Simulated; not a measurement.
**InP: forces, levels, charges and fields**

The system is InP, a known structure type filled with other elements, at an estimated volume. Wanted, at the geometry given: whether it is a metal or has a gap, how the charge is shared and how far the cell is from equilibrium.

Method: DFT, PBE, no spin polarisation, plane waves, PAW.

**Experimental background.**

From a printed reference work, data compilation, for a bulk crystal of InP at 1.6 K: band gap 1.4236 eV (direct).

The results are compared with them further down.

## Step 1: Geometry

The structure is cubic, space group F-43m (No. 216). Conventional cell: a = 5.958 Å, b = 5.958 Å, c = 5.958 Å, α = 90.00°, β = 90.00°, γ = 90.00°. In (site symmetry -43m) has 4 P at 2.58 Å as nearest neighbours. Around P (site symmetry -43m) lie 4 In at 2.58 Å.

Structure file:

```
In P
1.0
     0.00000    2.97917    2.97917
     2.97917    0.00000    2.97917
     2.97917    2.97917    0.00000
In P
1 1
Direct
  0.00000 0.00000 0.00000
  0.25000 0.25000 0.25000
```

The run starts from a saved solution of this cell (checkpoint.read), perhaps found on another mesh.

## Step 2: Self-consistent run

The input, input.yaml:

```yaml
crystal:
  lattice:
    - [0.0, 2.979166, 2.979166]
    - [2.979166, 0.0, 2.979166]
    - [2.979166, 2.979166, 0.0]
  atoms:
    - { symbol: In, position: [0.0, 0.0, 0.0] }
    - { symbol: P, position: [0.25, 0.25, 0.25] }
  symmetry: { tolerance: 0.0003 }
kpoints:
  mp_grid: { grid: [10, 10, 10], shift: [0, 0, 0] }
  band_path:
    path:
      - [0.0, 0.0, 0.0]
      - [-0.5, -0.5, 0.0]
      - [-0.375, -0.375, 0.25]
      - [-0.375, 0.0, 0.375]
      - [0.0, 0.0, 0.0]
      - [0.0, 0.0, 0.5]
      - [-0.5, -0.25, 0.25]
      - [-0.5, -0.5, 0.0]
    npoints: 8
magnetization:
  spin_polarized: false
scf:
  occupations: { method: fermi_dirac }
  lower_state_search: "off"
  max_iter: 200
hamiltonian:
  pseudopotentials: { kind: paw }
  xc: pbe
basis:
  ecutwfc: 420
  fft_grid_basis: typed
output:
  forces: true
  stress: true
  eigenvalues: true
  bader: true
  populations: true
  elf: true
  write_potential: true
  volumetric_format: npy
  dos:
    e_range: [-12, 8]
    de: 0.05
    projected: { site_lists: { In: [In], P: [P] } }
checkpoint:
  read: saved_state
```

The log of the run:

```text
Warning: checkpoint.read: basis.xc_grid differs: saved 1, current 2 (points along each axis for each point of the dense box; where the key is left out runs that use forces, runs that use the stress, dielectric runs by a finite field, finite-displacement phonons, runs of phonons.displacement_patterns under a GGA or a meta-GGA, phonons by method: dfpt, dielectric runs by the response, runs on support functions, runs on PAW files under a meta-GGA or a hybrid on one, runs at kind: all_electron or under a hybrid on a GGA, runs under a text's formulas of a gradient, and runs on PAW files that evaluate rPW86 or Becke's exchange or LYP's correlation can take a finer level, which can go by the root key accuracy; a number is taken as typed: the saved number, typed, holds this deck to the state's level, where the deck is accepted there); the SCF iterates at this deck's level from the saved density; a trajectory continued from that state goes on on another energy surface; basis.xc_grid: 1, typed and accepted, keeps it on the saved one
Warning: RAYON_NUM_THREADS=1 ignored (pool sized by the plan → 1); use --threads N
Engine: dft, aarch64-unknown-linux-gnu
Pseudopotentials: kind: paw
Pseudopotential: In, paw, valence charge 13, recommended cutoff 420 eV (normal), In.paw
Pseudopotential: P, paw, valence charge 5, recommended cutoff 420 eV (normal), P.paw
Functional definition: PBE
  parameter kappa = 0.804
  parameter beta = 0.06672455060314922
  exchange = pbe_x(kappa = kappa, mu = beta*pi^2/3)
  correlation = pbe_c(beta = beta)
Crystal: 2 atoms, lattice volume = 52.883 Å³
Basis set: ecut = 420 eV, 1037 PW (Γ), exchange–correlation on 60×60×60 points (8 copies of the dense FFT grid, shifted against one another)
Bands: 13, of which v1, the nominal top of the filled ones, is band 9 counted from 1 (8 counted from 0)
Symmetry: 24 space group operations
Space group: F-43m (ITA 216), of the structure as read, at distance tolerance 1.1e-3 Å
k-points: 47 of 1000 (time reversal used)
Non-local potential: In, projectors of the file, l = 0: 2, l = 1: 2, l = 2: 2, l = 3: 2
Non-local potential: P, projectors of the file, l = 0: 2, l = 1: 2, l = 2: 2
PAW form: soft (Blöchl's): semilocal exchange-correlation on the pseudo side does not see the compensation charge
PAW one-centre angular grid: In, 590 points (default); XC on 64 Gauss nodes
PAW one-centre angular grid: P, 110 points (default); XC on 64 Gauss nodes
Initial density: read from a saved state, or passed on in memory by an earlier SCF of this step, an earlier step, the calling program or the single point that the run made first
Initial wavefunctions: pseudopotential atomic-orbital guess
Functional: x = pbe(κ = 0.804, μ = 0.2195149727645171), c = pbe(β = 0.06672455060314922)
iter 1 solved again at ethr=2.84e-6 eV; its pass at ethr=3.10e-3 eV (dr2=5.10e-4 eV) is discarded
SCF iter   1: F=—  HF=-6354.008359 eV  |F-HF|=—  |Δ(HF+E_count)|=         —  Δρ=6.47e-4  dr2=3.41e-4  ethr=2.84e-6  ⟨swp⟩=2.9  Hψ=5333  notcnv=0
preconditioner: auto → none  [insulator: Δε(μ)=0.444 eV  Ē_g=14.532 eV  σ=0.100 eV  W_gap=0.66  n_scr=14 (ndim 8)  ℏωp=21.7 eV  f_vac=0.025  D(μ)=0.01/eV (n_scr^D=0)  ε∞_Penn≈3.2]
SCF iter   2: F=—  HF=-6354.008426 eV  |F-HF|=—  |Δ(HF+E_count)|=   6.72e-5  Δρ=2.57e-4  dr2=3.68e-5  ethr=1.90e-6  ⟨swp⟩=2.0  Hψ=795  notcnv=0
SCF iter   3: F=—  HF=-6354.008473 eV  |F-HF|=—  |Δ(HF+E_count)|=   4.66e-5  Δρ=9.33e-5  dr2=6.70e-6  ethr=2.04e-7  ⟨swp⟩=2.3  Hψ=886  notcnv=0
SCF iter   4: F=—  HF=-6354.008483 eV  |F-HF|=—  |Δ(HF+E_count)|=   1.00e-5  Δρ=2.72e-5  dr2=3.78e-7  ethr=3.72e-8  ⟨swp⟩=3.0  Hψ=1090  notcnv=0
SCF iter   5: F=-6354.008484 eV  HF=-6354.008484 eV  |F-HF|=5.77e-8  |Δ(HF+E_count)|=   6.65e-7  Δρ=6.82e-6  dr2=1.83e-8  ethr=5.56e-10  ⟨swp⟩=11.8  Hψ=4994  notcnv=0
SCF 1 converged in 5 iterations: F = -6354.008484 eV  dr2 = 1.83e-8
NSCF: frozen V_eff on 57 k-points
SCF converged after 5 iterations
Free energy (F): -6354.008484 eV
Harris-Foulkes:  -6354.008484 eV  (|F-HF|=5.77e-8)
Internal energy: -6354.007972 eV  (E = F + TS)
E sigma→0 (E₀):  -6354.008228 eV
Entropy (-TS):   -0.000512 eV (-0.256 meV/atom)
Fermi energy:    6.753733 eV
--- Per-component energies (eV) ---
  E_band       = -61.085248
  E_kinetic    = 312.210298
  E_local      = -1427.944253  (includes V_loc(G=0)·N_el)
  E_nonlocal   = 401.292310
  E_hartree    = 562.337011
  E_xc         = -276.009900
  E_vxc        = -159.075237  (∫ρ·V_xc dr)
  E_paw        = -4725.125993  (= ΣΔE_a)
  E_vpaw       = -312.241556  (= ΣTr[D̂ρ^β])
  E_aug_tail   = 0.000028  (compensation charges beyond the density's cutoff)
  E_ewald      = -1200.767474
  E_smearing   = -0.000512  (= −TS)
  E_closure    = -0.000000  (closes the sum)
  Σ components = -6354.008484   (vs F -6354.008484, Δ=0.00e0)
--- Forces (eV/Å), atoms counted from 1 ---
  atom   1  In     0.00000000    -0.00000000     0.00000000
  atom   2  P     -0.00000000     0.00000000     0.00000000
  max |Σ_I F_I| component: 1.11e-16 eV/Å
--- Stress (GPa, compression-positive) ---
        0.043055       0.000000      -0.000000
        0.000000       0.043055       0.000000
       -0.000000       0.000000       0.043055
  P = ⅓ Tr σ = 0.0431 GPa (0.431 kbar)
--- Band table (eV; the first three rows and the last of 47) ---
  k-point 0: bands = ["-7.7109", "-7.7109", "-7.7109", "-7.5819", "-7.5819", "-4.8056", "6.3842", "6.3842", "6.3842", "6.8301", "10.4718", "10.4718", "10.4718"]
  k-point 1: bands = ["-7.7208", "-7.7067", "-7.7067", "-7.5818", "-7.5818", "-4.6996", "5.1980", "6.2705", "6.2705", "7.6836", "10.5157", "10.6468", "10.6468"]
  k-point 2: bands = ["-7.7461", "-7.6966", "-7.6966", "-7.5809", "-7.5809", "-4.3953", "3.7399", "6.0104", "6.0104", "8.0591", "11.0023", "11.0023", "11.0656"]
  k-point 46: bands = ["-7.8411", "-7.6563", "-7.6292", "-7.6014", "-7.5666", "-2.5843", "0.9690", "3.6863", "3.7338", "10.1745", "10.2729", "12.4011", "12.9174"]
--- Löwdin populations: 2 sites ---
  site symbol       q [e]
     0     In     12.6982
     1      P      5.2598
  spilling = 0.002335 (of n_electrons = 18.000000)
--- Bader charges: 2 sites ---
  site symbol  charge [e]  shift [e]
     0     In      0.8817     0.0029
     1      P     -0.8817     0.0029
  estimated error of the sums over rays = 2.0e-4 e
```

It took 26 s on 1 thread of an Arm CPU, shared host; peak memory 0.34 GiB.

## Step 3: How far from equilibrium

All forces vanish by the symmetry of the sites.

Principal stresses (compression positive): 0.04, 0.04, 0.04 GPa; their mean, the pressure, is 0.04 GPa.

## Step 4: The band path (bands.tsv)

Levels near the valence-band top on the mesh at the path's corners (eV):

```csv
point,band 7,band 8,band 9,band 10,band 11,band 12
Γ,0.00,0.00,0.00,0.45,4.09,4.09
X,-5.54,-2.16,-2.16,1.85,2.27,8.91
U,-5.40,-3.07,-1.80,2.38,4.29,7.37
K,-5.40,-3.07,-1.80,2.38,4.29,7.37
Γ,0.00,0.00,0.00,0.45,4.09,4.09
L,-5.47,-0.90,-0.90,1.38,4.80,4.80
W,-5.40,-2.75,-2.69,4.18,4.29,5.45
X,-5.54,-2.16,-2.16,1.85,2.27,8.91
```

The same bands between the corners:

```
distance (1/Å)  band 9  band 10
          0.00    0.00     0.45
          0.26   -0.47     1.97
          0.53   -1.30     2.52
          0.79   -1.93     1.98
          1.05   -2.16     1.85
          1.15   -2.13     1.95
          1.24   -2.07     2.10
          1.33   -1.95     2.23
          1.43   -1.80     2.38
          1.59   -1.94     2.90
          1.75   -2.14     3.72
          1.91   -1.94     2.90
          2.07   -1.80     2.38
          2.35   -1.18     2.84
          2.63   -0.53     2.65
          2.91   -0.12     1.79
          3.19    0.00     0.45
          3.42   -0.17     1.46
          3.65   -0.51     1.66
          3.88   -0.80     1.47
          4.10   -0.90     1.38
          4.29   -1.06     2.06
          4.48   -1.51     3.03
          4.66   -2.14     3.72
          4.85   -2.69     4.18
          4.98   -2.63     3.61
          5.11   -2.45     2.73
          5.25   -2.25     2.09
          5.38   -2.16     1.85
```

## Step 5: Density of states

States per cell by energy window, from dos.tsv and pdos.tsv (tetrahedra; eV from the Fermi level):

```csv
from,to,total,In s,In p,P s,P p
-6.0,-5.0,1.31,0.54,0.10,0.06,0.60
-5.0,-4.0,0.41,0.13,0.03,0.05,0.19
-4.0,-3.0,0.70,0.06,0.20,0.03,0.40
-3.0,-2.0,1.70,0.06,0.48,0.03,1.12
-2.0,-1.0,1.61,0.02,0.35,0.01,1.20
-1.0,0.0,0.27,0.00,0.04,0.00,0.22
0.0,1.0,0.01,0.00,0.00,0.00,0.00
1.0,2.0,0.49,0.14,0.13,0.09,0.11
2.0,3.0,1.64,0.39,0.45,0.19,0.45
```

On the mesh the valence top lies at -0.37 eV and the conduction bottom at 0.08 eV on this scale.

## Step 6: How the electrons are shared

By element, from the tables in the log (a charge is positive for electrons lost): Löwdin charges also hold the electrons that the projection spills.

```csv
element,atoms,Bader charge (e),Bader volume (Å³),Löwdin charge (e)
In,1,+0.88,22.8,+0.30
P,1,-0.88,30.1,-0.26
```

## Step 7: Maps of the fields

Maps in the plane spanned by b and c at height 0.000 along a (axes of the input's cell), one cell: b runs left to right (13 points from zero), c bottom to top (13 points), 60° apart. These are the smooth PAW fields, not the true ones near the nuclei.

Valence density. Values in e/Å³, 13 rows by 13 columns:
```
 8.55  8.55  3.88  0.93  0.25  0.12  0.08  0.07  0.08  0.12  0.25  0.93  3.88
 2.65  3.88  2.65  0.93  0.28  0.11  0.06  0.04  0.04  0.06  0.11  0.28  0.93
 0.55  0.94  0.94  0.55  0.25  0.11  0.05  0.03  0.03  0.03  0.05  0.11  0.25
 0.22  0.34  0.39  0.34  0.22  0.12  0.06  0.03  0.02  0.02  0.03  0.06  0.12
 0.15  0.24  0.31  0.31  0.24  0.15  0.08  0.04  0.03  0.02  0.03  0.04  0.08
 0.13  0.22  0.32  0.37  0.32  0.22  0.13  0.07  0.04  0.03  0.03  0.04  0.07
 0.13  0.22  0.34  0.44  0.44  0.34  0.22  0.13  0.08  0.06  0.05  0.06  0.08
 0.15  0.22  0.34  0.47  0.51  0.47  0.34  0.22  0.15  0.12  0.11  0.11  0.12
 0.22  0.24  0.32  0.44  0.51  0.51  0.44  0.32  0.24  0.22  0.25  0.28  0.25
 0.55  0.33  0.31  0.37  0.44  0.47  0.44  0.37  0.31  0.34  0.55  0.93  0.93
 2.65  0.94  0.39  0.31  0.32  0.34  0.34  0.32  0.31  0.39  0.94  2.65  3.88
 8.55  3.88  0.94  0.33  0.24  0.22  0.22  0.22  0.24  0.34  0.94  3.88  8.55
13.10  8.55  2.65  0.55  0.22  0.15  0.13  0.13  0.15  0.22  0.55  2.65  8.55
```

ELF. Ten even steps from '0' (0.00) to '9' (0.80):
```
0013233333231
2123221111223
3333221000122
3323331000013
5677653100013
6899986310013
6899998631113
5899999853223
3699999963222
3379999973333
2327999972321
0133688863310
0023356653320
```

Atoms within 0.2 Å of the plane, in fractions of b and c: In at (0.00, 0.00).

At the density minimum on some short contacts:

```csv
contact,length (Å),minimum at (fraction),density (e/Å³),ELF
In1–P2,2.580,none clear,–,–
```

## Step 8: Outcome

```
                                      quantity                value
                                 largest force           0.000 eV/Å
                                      pressure              0.0 GPa
formation energy (elements from separate runs)        -0.24 eV/atom
                           gap (mesh and path)      0.45 eV, direct
                                 Bader charges  In +0.88, P -0.88 e
```

What this shows: The levels show a gap of 0.45 eV, direct at the points sampled. Gaps from semilocal functionals tend to lie below the measured ones. Against the elements' reference phases (In body-centred tetragonal, P black phosphorus; separate runs with the same functional) the formation energy is -0.24 eV per atom, a bound cell by that test. At 0.0 GPa the volume is near equilibrium. In loses most charge (+0.88 e on average) and P gains most (-0.88 e).

Against the measured gap of InP, 1.4236 eV (direct; 1.6 K; a printed reference work, data compilation), the calculated 0.45 eV is off by -68.7 %. The calculation is for zero temperature, without spin-orbit coupling, at a pressure of 0.0 GPa, and reads a Kohn-Sham gap on the points sampled.

Keep in mind: a band edge lies within two smearing widths of the Fermi level.
